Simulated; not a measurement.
The calculation used DFT PBE, scalar-relativistic, plane waves, PAW. All cells share a 420 eV cutoff and Γ-centred k meshes spaced at most about 0.3 Å⁻¹ (about 0.25 or finer for metals, 2π included). Spin is collinear in cells that carry moments; the others ran without spin or lost their moments.

Temperature and zero-point effects are left out.

Problem. Order these relaxed structures of BeZn4O by energy, lowest first, with the energy over the lowest of them.
A.
(no moments)
Space group F-43m (No. 216). a = 6.969 Å, b = 6.969 Å, c = 6.969 Å, α = 90.00°, β = 90.00°, γ = 90.00°
```tsv
atom	site	symmetry	x	y	z
Be	4a	-43m	0.0000	0.0000	0.0000
Zn	16e	.3m	0.1252	0.3748	0.1252
O	4d	-43m	0.2500	0.2500	0.7500
```

B.
(no moments)
Space group P4/mmm (No. 123). a = 3.842 Å, b = 3.842 Å, c = 5.594 Å, α = 90.00°, β = 90.00°, γ = 90.00°
```tsv
atom	site	symmetry	x	y	z
Be	1c	4/mmm	0.5000	0.5000	0.0000
Zn	4i	2mm.	0.0000	0.5000	0.7248
O	1a	4/mmm	0.0000	0.0000	0.0000
```

C.
(no moments)
Space group P4/mmm (No. 123). a = 3.836 Å, b = 3.836 Å, c = 5.570 Å, α = 90.00°, β = 90.00°, γ = 90.00°
```tsv
atom	site	symmetry	x	y	z
Be	1d	4/mmm	0.5000	0.5000	0.5000
Zn	4i	2mm.	0.5000	0.0000	0.7449
O	1a	4/mmm	0.0000	0.0000	0.0000
```

D.
(parallel moments up to 0.5 μB)
Space group P6/mmm (No. 191). a = 4.485 Å, b = 4.485 Å, c = 4.731 Å, α = 90.00°, β = 90.00°, γ = 120.00°
```tsv
atom	site	symmetry	x	y	z
Be	1a	6/mmm	0.0000	0.0000	0.0000
Zn	4h	3m.	0.3333	0.6667	0.7511
O	1b	6/mmm	0.0000	0.0000	0.5000
```

Solution. C (0 meV/atom), B (223 meV/atom), D (461 meV/atom), A (537 meV/atom). Counting Be or Zn atoms around O (for each partner element, those within 1.25 times its shortest distance or 1.15 times the sum of covalent radii, where it is the nearest in units of that sum or under 1.3; the shortest distance is added where it is long for a bond): C has O 8 from 2.4 Å; B has O 8 from 2.5 Å; D has O 2 from 2.4 Å; A has O 12 from 2.9 Å. All come from invented guesses.

The magnetic state reached may not be the lowest. Cells relaxed within their symmetry can be saddle points. Some structure types and database cells were kept out of the candidates from the start, so a known form may be missing.
